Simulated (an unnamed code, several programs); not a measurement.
Cd₂SeS as one 4-atom ordering (R3m) on the zincblende lattice, relaxed with PBE in the unnamed code (plane waves, PAW): the symmetry is R3m (No. 160, trigonal); conventional cell a = 4.284 Å, c = 21.017 Å, 27.83 Å³ an atom. Around S lie 4 Cd at 2.56–2.60 Å; around Se lie 4 Cd at 2.66–2.68 Å; around Cd lie 3 S at 2.60 Å and 1 Se at 2.68 Å; around Cd lie 1 S at 2.56 Å and 3 Se at 2.66 Å. The cell was then scaled with its shape and fractional coordinates held, which makes it stiffer than a relaxed compression. Note: simulated data, non-magnetic, for a generated structure that need not be the stable one.

```tsv
V (Å³/atom)	E (meV/atom)
26.162	17.19
26.997	4.06
27.832	0.00
29.502	13.67
```

**Question.** Pass a cubic E = c₀ + c₁u + c₂u² + c₃u³, with u = V − 27.623 Å³, through these points.

**Answer.** c₀ = 0.24, c₁ = -2.336, c₂ = 5.776, c₃ = -0.3879 (meV and Å³).

**Question.** Where is the minimum, and what bulk modulus follows?

**Answer.** dE/du = 0 at u = +0.206, so V₀ = 27.83 Å³. B = V₀ d²E/dV² = 27.83 × (2c₂ + 6c₃u) = 27.83 × 11.071 = 308 meV/Å³, and 1 meV/Å³ is 0.16022 GPa: 49 GPa. A third-order Birch-Murnaghan fit to all five points gives 27.83 Å³ and 49 GPa.

**Question.** Predict the energy and the pressure at the withheld volume, 28.667 Å³.

**Answer.** With u = +1.044: E ≈ 3.66 meV and P = −dE/dV ≈ -1.35 GPa. The run gives 3.60 meV and, from its stress, -1.35 GPa.

Run times: 5 of the runs behind this (PBE single point; inputs of 4 atoms) needed 5.1 to 6.3 s of wall time each (median 6 s), on 2 threads of Arm Neoverse V1. Launch command: `dft run input.yaml --threads 2 --pin off --max-ram 2764MiB --backend cpu --events-out ev --progress --plain --runs-dir out`. The hosts were shared, so the times are rough. The unnamed code was a development build.
